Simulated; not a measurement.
Theory: DFT PBE, scalar-relativistic, plane waves, PAW. Settings: cutoff 420 eV, Γ-centred meshes spaced at most about 0.3 Å⁻¹ (2π included), Gaussian smearing. No spin polarisation.

All energies are static (0 K, no zero-point motion).

Question: Which of these relaxed structures of BaAgF3 is the lowest in energy?
1. Space group Pm-3m (No. 221), cubic, a = 4.579 Å. Ba has 12 F at 3.24 Å; around Ag lie 6 F at 2.29 Å; F is surrounded by 2 Ag at 2.29 Å, 4 Ba at 3.24 Å and 8 F at 3.24 Å.
2. Space group P3m1 (No. 156), trigonal, a = 4.332 Å, c = 5.760 Å. Ba is surrounded by 8 F at 2.62–2.94 Å and 3 Ag at 3.62 Å; around Ag lie 4 F at 2.37–2.51 Å, 3 F at 3.01 Å, 1 F at 3.39 Å and 3 Ba at 3.62 Å; F on its first site has 3 Ag at 2.51 Å, 2 Ba at 2.82–2.94 Å and 6 F at 3.13–3.31 Å; F on its second site has 1 Ag at 2.37 Å, 3 Ba at 2.62 Å, 3 F at 3.03 Å and 3 F at 3.31 Å; 1 more site not described.

Answer: 2. The other, cell 1, lies 272 meV/atom higher. Forms: cell 2 P3m1; cell 1 cubic perovskite type, Pm-3m. Counting F atoms around Ag and Ba (those within 1.25 times the shortest such distance or 1.15 times the sum of covalent radii, 1.27 where that leaves under three; the shortest distance is added where it exceeds 1.18 times the sum of covalent radii): cell 2 has Ba 8, Ag 4; cell 1 has Ba 12 from 3.2 Å, Ag 6. Both come from invented guesses. The lowest form computed isn't among them: it has space group Cmcm (No. 63), 18.4 Å³/atom and lies 22 meV/atom below the best shown.

Cells relaxed within their symmetry can be saddle points. Some types were kept out of the candidates beforehand, so the set may lack a known form.
